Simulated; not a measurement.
Si3Ge: phonon heat capacity and phonon entropy against temperature

Results calculated with an electronic-structure code, not measured. Harmonic vibrational free energy, entropy and heat capacity at constant volume, per atom, from the force constants of a q mesh, imaginary modes left out; plane waves with PAW datasets, Gamma-centred k mesh.

Structure of every row (space group P-4m2, No. 115):
```
Si3Ge
1.0
      3.9124     0.0000     0.0000
      0.0000     3.9124     0.0000
      0.0000     0.0000     5.5321
Si Ge
3 1
Direct
  0.00000 0.50000 0.74413
  0.50000 0.00000 0.25587
  0.50000 0.50000 0.50000
  0.00000 0.00000 0.00000
```

Settings of every row: functional PBE; dispersion none; spin none; wave cutoff 420 eV; k mesh 10x10x6; occupations fixed; smearing width 0 eV; pressure 0 GPa; phonon method linear response; q mesh 2x2x1.

Limits: a crossing between the sampled k points may be missed; coarse q mesh; field response not converged on the k mesh; phonon interpolation lacks quadrupole term; the cell comes from a prototype or a list of computed structures and needn't be the stable phase.

```csv
row,temperature (K),phonon heat capacity (kB/atom),phonon entropy (kB/atom),phonon free energy (meV/atom)
1,200,2.083,1.84,40
2,300,2.509,2.777,20
3,400,2.703,3.528,-7.3
4,500,2.803,4.143,-40.4
5,600,?,?,?
6,700,2.896,5.104,-120.6
7,800,2.92,5.492,-166.2
8,900,2.936,5.837,-215.1
9,1000,2.948,6.147,-266.7
```

Question: what phonon heat capacity and phonon entropy should row 5 give?

Worked fit of phonon heat capacity. At high temperature a harmonic heat capacity falls short of its limit by a term in 1/T², so take t = (100 K / T)². The shown rows have t = 0.25, 0.11111, 0.0625, 0.04, 0.02041, 0.01562, 0.01235, 0.01. Least squares give phonon heat capacity = 2.9964 − 5.0061 × t + 5.414 × t² kB/atom; a straight line predicts inner rows, each left out in turn, worse (root mean square 0.032 against 0.0026 kB/atom). The rows lie off it by 0.000, 0.002, -0.002, -0.002, 0.000, 0.000, 0.001, 0.001. The constant, 2.9964 kB/atom, is to be held against the harmonic limit of 3 k_B an atom. The withheld row has t = 0.02778, so the fit gives 2.9964 − 5.0061 × (0.02778) + 5.414 × (0.02778)² = 2.862 kB/atom.

The calculation gave 2.861 kB/atom. The fit lies 0.001 kB/atom (0.12 % of the column's range) above it, one unit of the last digit.

Worked fit of phonon entropy. Entropy rises as the heat capacity times the change of ln T, so take t = ln(T / 300 K). The shown rows have t = -0.4055, 0, 0.2877, 0.5108, 0.8473, 0.9808, 1.0986, 1.204. Least squares give phonon entropy = 2.7973 + 2.4908 × t + 0.25222 × t² kB/atom; a straight line predicts inner rows, each left out in turn, worse (root mean square 0.06 against 0.016 kB/atom). The rows lie off it by 0.011, -0.020, -0.007, 0.008, 0.015, 0.009, -0.001, -0.015 (root mean square 0.012 kB/atom), a smooth pattern that one more power would take up: the form is only approximate. The slope at t = 0, 2.49 kB/atom, estimates the heat capacity at 300 K. The withheld row has t = 0.6931, so the fit gives 2.7973 + 2.4908 × (0.6931) + 0.25222 × (0.6931)² = 4.645 kB/atom.

The calculation gave 4.66 kB/atom. The fit lies 0.015 kB/atom (0.35 % of the column's range) below it; its largest miss of a shown row is 0.020 kB/atom.

The other values of row 5: phonon free energy -78.4 meV/atom.

Time and hardware: the PBE phonon run behind this took 12 min (wall time) on one thread of Intel Xeon at 2.7 GHz, with a peak memory of 2 GiB. The command was `dft run input.yaml --threads 1 --pin off --max-ram 2560MiB --backend cpu --events-out ev --progress --plain --runs-dir out`. The host was shared, and the program was a development build.
